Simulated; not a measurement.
Computed with an electronic-structure code, DFT PBE, scalar-relativistic, plane waves, PAW. All cells share a 420 eV cutoff and Γ-centred k meshes spaced about 0.3 Å⁻¹ or finer (0.25 for metals, 2π included). No spin polarisation in the final relaxations.

These are static total energies at zero pressure. All come from trial cells, and lower structures may exist.

Task: Order these relaxed structures of MgSn₂N₂ by energy, lowest first, with the energy over the lowest of them.
A.

```cif
data_structure
_symmetry_space_group_name_H-M 'P-3m1'
_symmetry_Int_Tables_number 164
_cell_length_a 3.2568
_cell_length_b 3.2568
_cell_length_c 9.1201
_cell_angle_alpha 90.000
_cell_angle_beta 90.000
_cell_angle_gamma 120.000
_cell_volume 83.78
loop_
_atom_site_label
_atom_site_type_symbol
_atom_site_symmetry_multiplicity
_atom_site_Wyckoff_symbol
_atom_site_fract_x
_atom_site_fract_y
_atom_site_fract_z
_atom_site_occupancy
Mg1 Mg 1 a 0.00000 0.00000 0.00000 1
Sn1 Sn 2 d 0.66667 0.33333 0.28763 1
N1 N 2 d 0.33333 0.66667 0.14485 1
```

B.

```cif
data_structure
_symmetry_space_group_name_H-M 'Ibam'
_symmetry_Int_Tables_number 72
_cell_length_a 6.1645
_cell_length_b 9.6817
_cell_length_c 5.9936
_cell_angle_alpha 90.000
_cell_angle_beta 90.000
_cell_angle_gamma 90.000
_cell_volume 357.72
loop_
_atom_site_label
_atom_site_type_symbol
_atom_site_symmetry_multiplicity
_atom_site_Wyckoff_symbol
_atom_site_fract_x
_atom_site_fract_y
_atom_site_fract_z
_atom_site_occupancy
Mg1 Mg 4 a 0.00000 0.00000 0.75000 1
Sn1 Sn 8 j 0.54863 0.83900 0.50000 1
N1 N 8 j 0.11185 0.85891 0.00000 1
```

Result: A (0 meV/atom), B (108 meV/atom). Forms: A P-3m1; B Ibam. Counting N atoms around Mg and Sn (those within 1.25 times the shortest such distance or 1.15 times the sum of covalent radii): A has Mg 6, Sn 3; B has Mg 4, Sn 2.

Weakly bound directions are ill-defined at this level, which has no dispersion term (P-3m1), and this can change margins and order among such cells. With atoms moved at random, P-3m1 came back. Without a clear test, and held by symmetry: Ibam. Some types were kept out of the candidates beforehand, so the set may lack a known form.

Run times: 4 of the runs behind this (PBE cell relaxation; inputs of 5 to 10 atoms) needed 9.3 s to 2.5 min of wall time each, on one thread of Intel Xeon 6975P-C (Granite Rapids). Launch command: `dft run input.yaml --threads 1 --pin off --max-ram 2560MiB --backend cpu --events-out ev --progress --plain --runs-dir out`. The hosts were shared, so the times are rough. The program was a development build.
